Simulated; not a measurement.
Relaxed sheet of PtSe2 (a trial structure of the 1T type):

```xyz
3
Lattice="3.7061 0.0000 0.0000 -1.8531 3.2096 0.0000 0.0000 0.0000 32.0000" Properties=species:S:1:pos:R:3 pbc="T T F"
Pt    0.0000    0.0000   16.0000
Se    0.0000    2.1397   17.3251
Se    1.8531    1.0699   14.6749
```

The calculation used DFT PBE+D3(BJ), scalar-relativistic, plane waves, PAW. Plane waves to 420 eV, a k mesh through Γ of 12×12×1 on the computed 3-atom cell and Gaussian smearing (0.02 eV); no spin polarisation. No periodic images along c.

Atoms relax at each strain; stress is positive in compression. Unstrained: gap 1.38 eV, thickness 2.650 Å.

Under strain along x (y held):

```json
{"strain (%)": "-2", "ΔE (meV/cell)": "?", "σxx (N/m)": "?", "σyy (N/m)": "?", "gap": "?", "thickness (Å)": "?"}
{"strain (%)": "+2", "ΔE (meV/cell)": "10.5", "σxx (N/m)": "-1.42", "σyy (N/m)": "-0.37", "gap": "1.34 eV", "thickness (Å)": "2.609"}
{"strain (%)": "+5", "ΔE (meV/cell)": "65.4", "σxx (N/m)": "-3.49", "σyy (N/m)": "-0.86", "gap": "1.22 eV", "thickness (Å)": "2.550"}
```

(1) Fill in the missing row.

Spin-orbit coupling is left out, which matters for the bands of heavy elements.

Answers

(1) ΔE (meV/cell): 11.1, σxx (N/m): 1.49, σyy (N/m): 0.44, gap: 1.24 eV, thickness (Å): 2.693.

Wall times with 3 atoms in the input, where recorded: PBE+D3(BJ) cell relaxation, 17 s; PBE+D3(BJ) relaxation (3 runs), 62 to 69 s each. They ran on 2 threads of Arm Neoverse V2. This isn't a like-for-like benchmark. The hosts were shared, so the times are rough. The program was a development build.
